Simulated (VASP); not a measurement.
Runs of VASP 6.6.1 on HRh. The structure is cubic, space group F-43m (No. 216). Conventional cell: a = 4.151 Å, b = 4.151 Å, c = 4.151 Å, α = 90.00°, β = 90.00°, γ = 90.00°. H (site symmetry -43m) is surrounded by 4 Rh at 1.80 Å. Rh (site symmetry -43m) has 4 H at 1.80 Å as nearest neighbours. The cell was built by a generator and needn't be a form met in nature.

```csv
task,spin,cell,k mesh,cutoff (eV),gap on the mesh (eV),pressure (GPa),relaxed volume (Å³/atom)
single point,off,as given,11 × 11 × 11,520,none,-0.8,-
relaxation of cell and atoms,off,relaxed,8 × 8 × 8,600,none,0.0,8.90
relaxation of cell and atoms,"SOC, no magnetisation",relaxed,8 × 8 × 8,600,-,-0.1,(a)
single point,off,"atoms moved at random, drawn with an rms of 0.05 Å",11 × 11 × 11,520,none,-0.7,-
```

Alike in all rows: level PBE; potentials or basis VASP PAW PBE potentials, release 64 (H, Rh_pv); smearing fermi-dirac 0.05 eV.

Problem. Estimate the missing entries.

Solution. (a) 8.91.

A k mesh can miss the band edges, and rows without SOC leave out spin-orbit coupling on Rh.

A gap of «none» marks a metal or a gap under the smearing width.

Time and hardware: 4 timed runs behind this (inputs of 2 atoms) took 14 s to 2.2 min of wall time each, on one MPI rank of AMD EPYC 7R13 (Zen 3) or Intel Xeon Platinum 8488C (Sapphire Rapids). The hosts were shared, so the times are rough.
